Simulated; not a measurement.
Below is a relaxed structure of Ba₂Nb₂SiN₂. The cell was found from a structure generator's guess, not taken from experiment.

Method: DFT PBE, scalar-relativistic, plane waves, PAW. Cutoff 420 eV, Γ-centred mesh, Gaussian smearing, no spin polarisation.

```
CELL_PARAMETERS angstrom
3.78544 -3.51974 0.00000
3.78544 3.51974 0.00000
-0.16536 0.00000 6.08832
ATOMIC_POSITIONS crystal
Ba 0.50000 0.50000 0.00000
Ba 0.00000 0.00000 0.00000
Nb 0.00000 0.50000 0.50000
Nb 0.50000 0.00000 0.50000
Si 0.50000 0.50000 0.50000
N 0.74915 0.74915 0.66806
N 0.25085 0.25085 0.33194
```

Energies over the elements count from the elements' standard structures at the same level (N₂ as a molecule), with no fitted energy shifts.

Problem. What space group does it have?

Solution. C2/m (No. 12). Conventional cell: a = 7.571 Å, b = 7.039 Å, c = 6.091 Å, β = 91.6°. Ba on its first site has 2 N at 2.80 Å, 2 Si at 3.05 Å, 2 Ba at 3.52 Å, 2 Ba at 3.79 Å and 8 Nb at 3.95–4.03 Å; around Nb lie 2 N at 2.04 Å, 2 Si at 2.58 Å, 2 Nb at 3.52 Å, 2 Nb at 3.79 Å and 8 Ba at 3.95–4.03 Å; Si is surrounded by 2 N at 2.12 Å, 4 Nb at 2.58 Å and 2 Ba at 3.05 Å; N has 2 Nb at 2.04 Å, 1 Si at 2.12 Å and 2 Ba at 2.74–2.80 Å; 1 more site not described.

Problem. What is its formation energy per atom?

Solution. −0.07 eV/atom.

Problem. Is it a metal?

Solution. Yes, bands cross the Fermi level on the 6×6×6 mesh.

The last run used a 6×6×6 mesh for its 7-atom cell and Gaussian smearing of 0.10 eV. A structure relaxed within its symmetry needn't be a true minimum. Another cell of the same search, in P-3m1, lies 0.51 eV/atom lower, so this cell isn't the stable form at this level.

Wall-clock times with 7 atoms in the input, where recorded: PBE single point, 53 s; PBE cell relaxation (3 runs), 74 s to 4.9 min each. They ran on one thread of Arm Neoverse V1. Launch command: `dft run input.yaml --threads 1 --pin off --max-ram 2560MiB --backend cpu --events-out ev --progress --plain --runs-dir out`. The times give a sense of scale, and aren't a controlled comparison. The hosts were shared, and the program was a development build.
